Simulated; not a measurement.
Level of theory: DFT PBE, scalar-relativistic, plane waves, PAW. All cells share a 420 eV cutoff and Γ-centred k meshes spaced at most about 0.3 Å⁻¹ (about 0.25 or finer for metals, 2π included). No spin polarisation in the final relaxations.

Temperature and zero-point effects are left out.

Two forms of In2Au were relaxed alike.

A.

```cif
data_structure
_symmetry_space_group_name_H-M 'F-43m'
_symmetry_Int_Tables_number 216
_cell_length_a 6.7936
_cell_length_b 6.7936
_cell_length_c 6.7936
_cell_angle_alpha 90.000
_cell_angle_beta 90.000
_cell_angle_gamma 90.000
_cell_volume 313.54
loop_
_atom_site_label
_atom_site_type_symbol
_atom_site_symmetry_multiplicity
_atom_site_Wyckoff_symbol
_atom_site_fract_x
_atom_site_fract_y
_atom_site_fract_z
_atom_site_occupancy
In1 In 4 b 0.50000 0.00000 0.00000 1
In2 In 4 d 0.25000 0.25000 0.75000 1
Au1 Au 4 c 0.25000 0.25000 0.25000 1
```

B.

```cif
data_structure
_symmetry_space_group_name_H-M 'P4/mmm'
_symmetry_Int_Tables_number 123
_cell_length_a 5.4521
_cell_length_b 5.4521
_cell_length_c 3.1517
_cell_angle_alpha 90.000
_cell_angle_beta 90.000
_cell_angle_gamma 90.000
_cell_volume 93.69
loop_
_atom_site_label
_atom_site_type_symbol
_atom_site_symmetry_multiplicity
_atom_site_Wyckoff_symbol
_atom_site_fract_x
_atom_site_fract_y
_atom_site_fract_z
_atom_site_occupancy
In1 In 2 f 0.00000 0.50000 0.00000 1
Au1 Au 1 c 0.50000 0.50000 0.00000 1
```

Problem. Which would you expect to be lower, and how large is the difference?

Solution. A is lower, by 101 meV/atom. A has space group F-43m (No. 216), 26.1 Å³/atom and no gap on its mesh; B has space group P4/mmm (No. 123), 31.2 Å³/atom and no gap. Counting all near atoms (those within 1.25 times the shortest distance at each site; a plus sign parts nearer from farther groups; a slash parts the counts of unlike sites), A has In 8/4+6, Au 4+6 and B has In 2+2, Au 4+2. The denser one is the lower, and pressure would at first widen the difference. In A, around In on its first site lie 4 Au at 2.94 Å and 4 In at 2.94 Å; In on its second site is surrounded by 4 In at 2.94 Å and 6 Au at 3.40 Å; around Au lie 4 In at 2.94 Å and 6 In at 3.40 Å. In B, In has 2 Au at 2.73 Å and 2 In at 3.15 Å; Au is surrounded by 4 In at 2.73 Å and 2 Au at 3.15 Å. Both come from invented guesses. A third cell relaxed alike, in P-3m1, lies 138 meV/atom below the lower of the two. The part of the Crystallography Open Database at hand lists In2Au in space group No. 225, which no cell shown has.

These runs have no spin–orbit coupling, which can matter for Au. Cells relaxed within their symmetry can be saddle points.

Timing: 3 of the runs behind this (PBE cell relaxation; inputs of 3 atoms) took 34 to 75 s of wall time each, on one thread of Intel Xeon Platinum 8559C (Emerald Rapids). Launch command: `dft run input.yaml --threads 1 --pin off --max-ram 2560MiB --backend cpu --events-out ev --progress --plain --runs-dir out`. The hosts were shared with other jobs. The program was a development build.
